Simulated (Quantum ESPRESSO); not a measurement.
# AlN (F-43m): phonons by linear response, part 2 of 5

How does AlN (F-43m) vibrate, and is this structure a minimum?

Quantum ESPRESSO 7.5; DFT PBE, scalar-relativistic, plane waves, PseudoDojo norm-conserving pseudopotentials.

So far. Step 2 (A first look): A gap of 3.3 eV opens on this mesh, so the crystal is taken as an insulator; the start stands at 4.5 GPa. Step 4 (Self-consistent run for the response): The cell stands at 0.018 GPa, close enough for phonons.

### Step 5. Phonons on a q mesh

Linear response treats each wavevector in the unit cell, with no supercell; the 4×4×4 mesh fixes the range of the force constants to be had.

The input, ph.in:

```
phonons
&inputph
   prefix = 'x'
   outdir = './tmp'
   fildyn = 'x.dyn'
   tr2_ph = 1.0d-18
   epsil = .true.
   ldisp = .true.
   nq1 = 4
   nq2 = 4
   nq3 = 4
/
```

Run with:

```console
OMP_NUM_THREADS=1 mpirun -n 4 ph.x -nk 4 -in ph.in > ph.out
```

Numbers of over 12 decimals in the logs are rounded to 6 here.

Log:

```text
[banners, grids, parts of the stress and lines that vanish by symmetry left out]
[banner, memory and clock lines left out]
Program PHONON v.7.5

[...]
Exchange-correlation= PBE
                           (   1   4   3   4   0   0   0)
[...]
(   8 q-points):
[...]
kinetic-energy cut-off    =      92.0000  Ry
     charge density cut-off    =     368.0000  Ry
     convergence threshold     =      1.0E-18
[...]
Exchange-correlation= PBE
                           (   1   4   3   4   0   0   0)
[...]
q = (   0.0000000   0.0000000   0.0000000 )
     25 Sym.Ops. (with q -> -q+G )
     G cutoff =  644.5531  (  17153 G-vectors)     FFT grid: ( 36, 36, 36)
     number of k points=    72
[...]
Mode symmetry, T_d (-43m)  point group:
[...]
Dielectric constant
[...]
End of electric fields calculation
          Dielectric constant in cartesian axis
          (       4.581830068      -0.000000000      -0.000000000 )
          (      -0.000000000       4.581830068       0.000000000 )
          (      -0.000000000      -0.000000000       4.581830068 )
          Effective charges (d Force / dE) in cartesian axis without acoustic sum rule applied (asr)
           atom    1  Al    Mean Z*:        2.52648
      Ex  (        2.52648       -0.00000       -0.00000 )
      Ey  (       -0.00000        2.52648       -0.00000 )
      Ez  (       -0.00000        0.00000        2.52648 )
           atom    2  N     Mean Z*:       -2.52632
      Ex  (       -2.52632        0.00000        0.00000 )
      Ey  (        0.00000       -2.52632        0.00000 )
      Ez  (        0.00000       -0.00000       -2.52632 )
          Effective charges Sum: Mean:        0.00016
[...]
Effective charges (d Force / dE) in cartesian axis with asr applied:
           atom    1  Al    Mean Z*:        2.52640
[...]
atom    2  N     Mean Z*:       -2.52640
[...]
Representation #   1 modes #   1   2   3
[...]
End of self-consistent calculation
     Convergence has been achieved
     Representation #   2 modes #   4   5   6
[...]
End of self-consistent calculation
     Convergence has been achieved
[...]
Dielectric constant in cartesian axis
          (       4.581830068      -0.000000000      -0.000000000 )
          (      -0.000000000       4.581830068       0.000000000 )
          (      -0.000000000      -0.000000000       4.581830068 )
          Effective charges (d Force / dE) in cartesian axis without acoustic sum rule applied (asr)
           atom    1  Al    Mean Z*:        2.52648
      Ex  (        2.52648       -0.00000       -0.00000 )
      Ey  (       -0.00000        2.52648       -0.00000 )
      Ez  (       -0.00000        0.00000        2.52648 )
           atom    2  N     Mean Z*:       -2.52632
      Ex  (       -2.52632        0.00000        0.00000 )
      Ey  (        0.00000       -2.52632        0.00000 )
      Ez  (        0.00000       -0.00000       -2.52632 )
          Effective charges Sum: Mean:        0.00016
[...]
Effective charges (d Force / dE) in cartesian axis with asr applied:
           atom    1  Al    Mean Z*:        2.52640
[...]
atom    2  N     Mean Z*:       -2.52640
[...]
Effective charges (d P / du) in cartesian axis
[...]
q = (    0.000000000   0.000000000   0.000000000 )
[...]
freq (    1) =      -0.051631 [THz] =      -1.722214 [cm-1]
     freq (    2) =      -0.051631 [THz] =      -1.722214 [cm-1]
     freq (    3) =      -0.051631 [THz] =      -1.722214 [cm-1]
     freq (    4) =      19.263526 [THz] =     642.562077 [cm-1]
     freq (    5) =      19.263526 [THz] =     642.562077 [cm-1]
     freq (    6) =      19.263526 [THz] =     642.562077 [cm-1]
[...]
Mode symmetry, T_d (-43m)  point group:
     freq (   1-   3) =         -1.7  [cm-1]   --> T_2  G_15 P_4   I+R
     freq (   4-   6) =        642.6  [cm-1]   --> T_2  G_15 P_4   I+R
[...]
Mode symmetry, C_3v (3m)   point group:
[...]
Representation #   1 mode #   1
[...]
End of self-consistent calculation
     Convergence has been achieved
     Representation #   2 mode #   2
[...]
End of self-consistent calculation
     Convergence has been achieved
     Representation #   3 modes #   3   4
[...]
Convergence has been achieved
     Representation #   4 modes #   5   6
[...]
Convergence has been achieved
[...]
q = (   -0.250000000   0.250000000  -0.250000000 )
[...]
freq (    1) =       4.900836 [THz] =     163.474296 [cm-1]
     freq (    2) =       4.900836 [THz] =     163.474296 [cm-1]
     freq (    3) =      10.785304 [THz] =     359.759003 [cm-1]
     freq (    4) =      19.145141 [THz] =     638.613149 [cm-1]
     freq (    5) =      19.145141 [THz] =     638.613149 [cm-1]
     freq (    6) =      24.500845 [THz] =     817.260229 [cm-1]
[...]
Mode symmetry, C_3v (3m)   point group:
     freq (   1-   2) =        163.5  [cm-1]   --> E    L_3
     freq (   3-   3) =        359.8  [cm-1]   --> A_1  L_1
     freq (   4-   5) =        638.6  [cm-1]   --> E    L_3
     freq (   6-   6) =        817.3  [cm-1]   --> A_1  L_1
[...]
Mode symmetry, C_3v (3m)   point group:
[...]
Representation #   1 mode #   1
[...]
Convergence has been achieved
     Representation #   2 mode #   2
[...]
Convergence has been achieved
     Representation #   3 modes #   3   4
[...]
Convergence has been achieved
     Representation #   4 modes #   5   6
[...]
Convergence has been achieved
[...]
q = (    0.500000000  -0.500000000   0.500000000 )
[...]
freq (    1) =       6.786025 [THz] =     226.357445 [cm-1]
     freq (    2) =       6.786025 [THz] =     226.357445 [cm-1]
[...]
Mode symmetry, C_3v (3m)   point group:
     freq (   1-   2) =        226.4  [cm-1]   --> E    L_3
     freq (   3-   3) =        565.2  [cm-1]   --> A_1  L_1
     freq (   4-   5) =        633.3  [cm-1]   --> E    L_3
     freq (   6-   6) =        713.1  [cm-1]   --> A_1  L_1
[...]
Mode symmetry, C_2v (mm2)  point group:
[...]
Convergence has been achieved
[...]
Convergence has been achieved
[...]
Convergence has been achieved
[...]
Convergence has been achieved
[...]
q = (    0.000000000   0.500000000   0.000000000 )
[...]
Mode symmetry, C_2v (mm2)  point group:
     freq (   1-   1) =        244.3  [cm-1]   --> B_1  D_3  S_3
     freq (   2-   2) =        244.3  [cm-1]   --> B_2  D_4  S_4
     freq (   3-   3) =        342.8  [cm-1]   --> A_1  D_1  S_1
     freq (   4-   4) =        647.3  [cm-1]   --> B_1  D_3  S_3
     freq (   5-   5) =        647.3  [cm-1]   --> B_2  D_4  S_4
     freq (   6-   6) =        818.8  [cm-1]   --> A_1  D_1  S_1
[...]
Mode symmetry, C_s (m)     point group:
[...]
q = (    0.750000000  -0.250000000   0.750000000 )
[...]
Mode symmetry, C_s (m)     point group:
     freq (   1-   1) =        291.8  [cm-1]   --> A''
     freq (   2-   2) =        356.8  [cm-1]   --> A'
     freq (   3-   3) =        496.5  [cm-1]   --> A'
     freq (   4-   4) =        640.6  [cm-1]   --> A''
     freq (   5-   5) =        661.1  [cm-1]   --> A'
     freq (   6-   6) =        723.8  [cm-1]   --> A'
[...]
Mode symmetry, C_s (m)     point group:
[...]
q = (    0.500000000   0.000000000   0.500000000 )
[...]
Mode symmetry, C_s (m)     point group:
     freq (   1-   1) =        239.4  [cm-1]   --> A''
     freq (   2-   2) =        354.5  [cm-1]   --> A'
     freq (   3-   3) =        446.9  [cm-1]   --> A'
     freq (   4-   4) =        631.2  [cm-1]   --> A''
     freq (   5-   5) =        667.0  [cm-1]   --> A'
     freq (   6-   6) =        748.3  [cm-1]   --> A'
[...]
Mode symmetry, D_2d (-42m) point group:
[...]
Representation #   3 modes #   3   4
[...]
Convergence has been achieved
     Representation #   4 modes #   5   6
[...]
Convergence has been achieved
[...]
q = (    0.000000000  -1.000000000   0.000000000 )
[...]
freq (    5) =      19.418799 [THz] =     647.741400 [cm-1]
     freq (    6) =      20.932660 [THz] =     698.238368 [cm-1]
[...]
Mode symmetry, D_2d (-42m) point group:
     freq (   1-   2) =        333.7  [cm-1]   --> E    X_5  W_3
     freq (   3-   3) =        574.4  [cm-1]   --> B_2  X_3  W_2
     freq (   4-   5) =        647.7  [cm-1]   --> E    X_5  W_3
     freq (   6-   6) =        698.2  [cm-1]   --> A_1  X_1  W_1
[...]
Mode symmetry, S_4 (-4)    point group:
[...]
Convergence has been achieved
[...]
Convergence has been achieved
[...]
Convergence has been achieved
[...]
Convergence has been achieved
     Representation #   5 mode #   5
[...]
End of self-consistent calculation
     Convergence has been achieved
     Representation #   6 mode #   6
[...]
End of self-consistent calculation
     Convergence has been achieved
[...]
q = (   -0.500000000  -1.000000000   0.000000000 )
[...]
freq (    1) =      10.947381 [THz] =     365.165334 [cm-1]
     freq (    2) =      12.297836 [THz] =     410.211669 [cm-1]
     freq (    3) =      14.898670 [THz] =     496.966147 [cm-1]
     freq (    4) =      19.193746 [THz] =     640.234457 [cm-1]
     freq (    5) =      19.564471 [THz] =     652.600514 [cm-1]
     freq (    6) =      21.151307 [THz] =     705.531673 [cm-1]
[...]
Mode symmetry, S_4 (-4)    point group:
     freq (   1-   1) =        365.2  [cm-1]   --> B    W_3
     freq (   2-   2) =        410.2  [cm-1]   --> E    W_4
     freq (   3-   3) =        497.0  [cm-1]   --> E*   W_2
     freq (   4-   4) =        640.2  [cm-1]   --> A    W_1
     freq (   5-   5) =        652.6  [cm-1]   --> E    W_4
     freq (   6-   6) =        705.5  [cm-1]   --> B    W_3
```

Wall time 48 min (4 MPI ranks of Arm Neoverse V1, shared host); 3.2 h of CPU time.

This step gave:

- miss of the charge sum rule: 1.60e-4 e
- largest acoustic frequency at the zone centre before the sum rule: -1.72 cm⁻¹
- highest optical zone-centre mode (no LO-TO term): 642.6 cm⁻¹
- lowest optical zone-centre mode: 642.6 cm⁻¹
- mean high-frequency dielectric constant: 4.582
- largest Born charge in size (third of the trace): 2.526 e
- lowest mode on the q mesh (acoustic ones at the zone centre apart): 163.5 cm⁻¹

Frequencies (cm⁻¹) at each irreducible wavevector; negative means imaginary. Frequencies by wavevector:

| q (fractions) | star | mode 1 | mode 2 | mode 3 | mode 4 | mode 5 | mode 6 |
| --- | --- | --- | --- | --- | --- | --- | --- |
| 0 0 0 | 1 | -1.72 | -1.72 | -1.72 | 642.6 | 642.6 | 642.6 |
| 0 0 0.25 | 8 | 163.5 | 163.5 | 359.8 | 638.6 | 638.6 | 817.3 |
| 0 0 -0.5 | 4 | 226.4 | 226.4 | 565.2 | 633.3 | 633.3 | 713.1 |
| 0 0.25 0.25 | 6 | 244.3 | 244.3 | 342.8 | 647.3 | 647.3 | 818.8 |
| 0 0.25 -0.5 | 24 | 291.8 | 356.8 | 496.5 | 640.6 | 661.1 | 723.8 |
| 0 0.25 -0.25 | 12 | 239.4 | 354.5 | 446.9 | 631.2 | 667 | 748.3 |
| 0 -0.5 -0.5 | 3 | 333.7 | 333.7 | 574.4 | 647.7 | 647.7 | 698.2 |
| 0.25 -0.5 -0.25 | 6 | 365.2 | 410.2 | 497 | 640.2 | 652.6 | 705.5 |

Born charge (rows field, columns displacement), before the sum rule (e), principal values of the symmetric part by kind of site:

| atom | atoms with these values | low | middle | high | mean |
| --- | --- | --- | --- | --- | --- |
| Al1 | 1 | 2.53 | 2.53 | 2.53 | 2.53 |
| N2 | 1 | -2.53 | -2.53 | -2.53 | -2.53 |

In full for N2:

```
-2.53  0.00  0.00
 0.00 -2.53  0.00
 0.00  0.00 -2.53
```

High-frequency dielectric tensor:

```
4.58 0.00 0.00
0.00 4.58 0.00
0.00 0.00 4.58
```

The acoustic modes at Γ come out as far as 1.7 cm⁻¹ from zero, where they should vanish, a small numerical error; the Born charges miss their sum rule by 1.6e-4 e, which is good.

### Step 6. Fourier transform to real space

The dynamical matrices of the mesh are Fourier-transformed to force constants in real space, after the long-range dipole part is taken out.

The input, q2r.in:

```
&input
   fildyn = 'x.dyn'
   zasr = 'crystal'
   flfrc = 'x.fc'
/
```

Run with:

```console
q2r.x < q2r.in > q2r.out
```

Log:

```text
[banners, grids, parts of the stress and lines that vanish by symmetry left out]
[banner, memory and clock lines left out]
Program Q2R v.7.5

  reading grid info from file x.dyn0

  reading force constants from file x.dyn1
 macroscopic fields = T
   4.58183  -0.00000  -0.00000
  -0.00000   4.58183  -0.00000
[...]
na=            1
[...]
na=            2
[...]
0.00000  -2.52632   0.00000
   0.00000  -0.00000  -2.52632
  Norm of the difference between old and new effective charges:    0.000192187
  alpha Ewald:    1.751503
  nqs=            1
 q=   0.00000000  0.00000000  0.00000000
  reading force constants from file x.dyn2
  alpha Ewald:    1.751503
  nqs=            8
 q=  -0.25000000  0.25000000 -0.25000000
[...]
reading force constants from file x.dyn7
  alpha Ewald:    1.751503
  nqs=            3
[...]
reading force constants from file x.dyn8
  alpha Ewald:    1.751503
  nqs=            6
[...]
q=   0.00000000 -0.50000000 -1.00000000
 q=   0.00000000  0.50000000 -1.00000000

      q-space grid ok, #points =   64

      fft-check success (sum of imaginary terms < 10^-12)
```

Wall time 0.49 s (1 thread).

### Step 7. Interpolated phonon bands

From the force constants any wavevector is cheap; points of the mesh come back as solved, but for the sum rule and, in polar crystals, the LO-TO term at Γ; the rest is interpolation.

The input, matdyn.in:

```
&input
   asr = 'crystal'
   flfrc = 'x.fc'
   flfrq = 'x.freq'
   flvec = 'x.modes'
   q_in_band_form = .true.
   q_in_cryst_coord = .true.
/
8
  0.0000000   0.0000000   0.0000000  12  ! GAMMA
  0.0000000   0.5000000   0.5000000  12  ! X
 -0.0000000   0.6250000   0.3750000   1  ! U
 -0.3750000   0.3750000  -0.0000000  12  ! K
  0.0000000   0.0000000   0.0000000  12  ! GAMMA
 -0.0000000   0.5000000  -0.0000000  12  ! L
 -0.2500000   0.5000000   0.2500000  12  ! W
  0.0000000   0.5000000   0.5000000   1  ! X
```

Run with:

```console
matdyn.x -in matdyn.in > matdyn.out
```

Log:

```text
[banner, memory and clock lines left out]
Program MATDYN v.7.5

 mass for atomic type   1 not given; uses mass from file x.fc
 mass for atomic type   2 not given; uses mass from file x.fc
 Norm of the difference between old and new effective charges:    4.921e-17

 Norm of the difference between old and new force-constants:   1.65631e-06
```

The job ended after 0.49 s (1 thread).

Read from the output:

| Item | Value |
| --- | --- |
| lowest frequency on the path | 0 cm⁻¹ |

Matdyn.x, sum rule crystal. Phonon branches along the path, in cm⁻¹:

| point | branch 1 | branch 2 | branch 3 | branch 4 | branch 5 | branch 6 |
| --- | --- | --- | --- | --- | --- | --- |
| Γ | 0 | 0 | 0 | 643 | 643 | 873 |
| halfway | 244 | 244 | 343 | 647 | 647 | 819 |
| X | 334 | 334 | 574 | 648 | 648 | 698 |
| halfway | 328 | 361 | 558 | 645 | 649 | 701 |
| U | 312 | 408 | 518 | 639 | 652 | 709 |
| jump to K | 312 | 408 | 518 | 639 | 652 | 709 |
| halfway | 184 | 283 | 376 | 635 | 658 | 792 |
| Γ | 0 | 0 | 0 | 643 | 643 | 873 |
| halfway | 164 | 164 | 360 | 639 | 639 | 817 |
| L | 226 | 226 | 565 | 633 | 633 | 713 |
| halfway | 286 | 346 | 519 | 637 | 658 | 712 |
| W | 365 | 410 | 497 | 640 | 653 | 706 |
| halfway | 349 | 365 | 543 | 644 | 650 | 702 |
| X | 334 | 334 | 574 | 648 | 648 | 698 |

The phonon branches as a text plot (rows in cm⁻¹):

```
    855 |*****                     ********
    818 |     ***                **        **
    782 |        *             **            **
    746 |         **         **                **
    709 |           *********                    ****************
    673 |                 *******                    ***
    636 |********************************************************
    600 |
    564 |           *****                        ****         ***
    527 |          *     *                      *    **     **
    491 |         *       ***                  *       *****
    455 |        *           **               *
    418 |                ****  *             *          ****
    382 |       *       *    *  *                      *  ****
    346 |      *    ****      *  *          *         * **  *****
    309 |        ***    ****   *           *         * *
    273 |     * *           **  * *                 ***
    236 |    * *              *  *        *     *****
    200 |     *                ** **     *   ***
    164 |   **                   * *        *
    127 |  **                     * *   * **
     91 |  *                       ****  *
     55 | *                         *** *
     18 |*                           ***
         Γ           X  U|K            Γ         L        W     X
```

All branches are real along the path.

### Step 8. Sums over the zone

Sums over the zone need many more wavevectors than were solved, so the interpolation is sampled on a dense mesh.

The input, matdyn.in:

```
&input
   asr = 'crystal'
   flfrc = 'x.fc'
   dos = .true.
   fldos = 'x.dos'
   nk1 = 18
   nk2 = 18
   nk3 = 18
   deltaE = 1.0
/
```

Run with:

```console
matdyn.x -in matdyn.in > matdyn.out
```

Log:

```text
[banner, memory and clock lines left out]
Program MATDYN v.7.5

 mass for atomic type   1 not given; uses mass from file x.fc
 mass for atomic type   2 not given; uses mass from file x.fc
 Norm of the difference between old and new effective charges:    4.921e-17

 Norm of the difference between old and new force-constants:   1.65631e-06
```

It took 12 s on 1 thread.

This step gave:

| Quantity | Value |
| --- | --- |
| share of modes beyond 3i cm⁻¹ on the dense interpolated mesh | 0 |
| zero-point energy per atom | 95.3 meV |
| heat capacity at 300 K | 15.40 J/(mol atoms K) |
| vibrational entropy at 300 K | 10.49 J/(mol atoms K) |

The phonon density of states has structure finer than the step of the table below, so its rows give means over 20 cm⁻¹, whole bins alone (the curve runs from 0 to 870 cm⁻¹). Peaks (cm⁻¹: height): total 330.0: 0.0138, 500.0: 0.0148, 645.0: 0.0809, 715.0: 0.0297; Al 330.0: 0.0110, 500.0: 0.0135, 640.0: 0.0208, 715.0: 0.00265; N 645.0: 0.0613, 715.0: 0.0271.

Tetrahedra. Phonon density of states against wavenumber; means over each step; values in 1/cm⁻¹/cell:

| wavenumber (cm⁻¹) | total | Al | N |
| --- | --- | --- | --- |
| 20 | 1.4e-5 | 7.5e-6 | 3.8e-6 |
| 40 | 8.6e-5 | 5.5e-5 | 2.6e-5 |
| 60 | 2.5e-4 | 1.6e-4 | 8.1e-5 |
| 80 | 4.9e-4 | 3.3e-4 | 1.6e-4 |
| 100 | 7.8e-4 | 5.2e-4 | 2.6e-4 |
| 120 | 0.00115 | 7.8e-4 | 3.8e-4 |
| 140 | 0.00163 | 0.00111 | 5.2e-4 |
| 160 | 0.00223 | 0.00152 | 7.1e-4 |
| 180 | 0.00307 | 0.00212 | 9.5e-4 |
| 200 | 0.00423 | 0.00295 | 0.00127 |
| 220 | 0.00650 | 0.00460 | 0.00190 |
| 240 | 0.00924 | 0.00664 | 0.00260 |
| 260 | 0.00997 | 0.00731 | 0.00267 |
| 280 | 0.0107 | 0.00802 | 0.00270 |
| 300 | 0.0117 | 0.00898 | 0.00274 |
| 320 | 0.0130 | 0.0102 | 0.00278 |
| 340 | 0.0113 | 0.00908 | 0.00223 |
| 360 | 0.00807 | 0.00652 | 0.00156 |
| 380 | 0.00756 | 0.00615 | 0.00141 |
| 400 | 0.00764 | 0.00629 | 0.00135 |
| 420 | 0.00283 | 0.00213 | 7.0e-4 |
| 440 | 0.00300 | 0.00225 | 7.5e-4 |
| 460 | 0.00400 | 0.00312 | 8.8e-4 |
| 480 | 0.00620 | 0.00516 | 0.00104 |
| 500 | 0.0128 | 0.0116 | 0.00116 |
| 520 | 0.00714 | 0.00658 | 5.6e-4 |
| 540 | 0.00336 | 0.00315 | 2.1e-4 |
| 560 | 1.0e-3 | 9.6e-4 | 3.8e-5 |
| 580 | 8.8e-6 | 8.8e-6 | 0 |
| 600 | 0 | 0 | 0 |
| 620 | 3.1e-4 | 8.6e-5 | 2.2e-4 |
| 640 | 0.0636 | 0.0161 | 0.0475 |
| 660 | 0.0359 | 0.00669 | 0.0292 |
| 680 | 0 | 0 | 0 |
| 700 | 0.00514 | 4.5e-4 | 0.00469 |
| 720 | 0.0184 | 0.00187 | 0.0165 |
| 740 | 0.00758 | 0.00125 | 0.00633 |
| 760 | 0.00538 | 0.00117 | 0.00421 |
| 780 | 0.00427 | 0.00110 | 0.00318 |
| 800 | 0.00346 | 9.9e-4 | 0.00247 |
| 820 | 0.00272 | 8.4e-4 | 0.00188 |
| 840 | 0.00193 | 6.3e-4 | 0.00130 |
| 860 | 9.9e-4 | 3.3e-4 | 6.6e-4 |

Harmonic thermodynamic functions per atom, summed over the density of states scaled to three modes an atom; melting is ignored. Thermodynamic functions:

| T (K) | F_vib (meV/atom) | S (J/mol-atom/K) | C_V (J/mol-atom/K) |
| --- | --- | --- | --- |
| 0 | 95.3 | 0 | 0 |
| 50 | 95.28 | 0.125 | 0.43 |
| 100 | 95.01 | 1.105 | 2.994 |
| 200 | 91.85 | 5.33 | 10 |
| 300 | 83.66 | 10.49 | 15.4 |
| 400 | 70.2 | 15.4 | 18.65 |
| 500 | 51.91 | 19.79 | 20.57 |
| 600 | 29.36 | 23.66 | 21.76 |
| 700 | 3.03 | 27.07 | 22.54 |
| 800 | -26.63 | 30.12 | 23.07 |
| 900 | -59.29 | 32.86 | 23.44 |
| 1000 | -94.65 | 35.34 | 23.71 |

At 300 K the heat capacity has reached 62 % of the Dulong-Petit value.

(Continued in part 3 of 5.)

[Host names and launcher messages were left out of these logs when they were recorded.]

[Logs are printed without paths, hosts, clocks, repeated set-up lines and the standing remarks that a program may print on its own settings, such as how far it seeks lower states.]

[Hosts, paths, dates, database ids (printed as entryN), source tags and the programs' standing remarks are cut or masked in the printed files.]
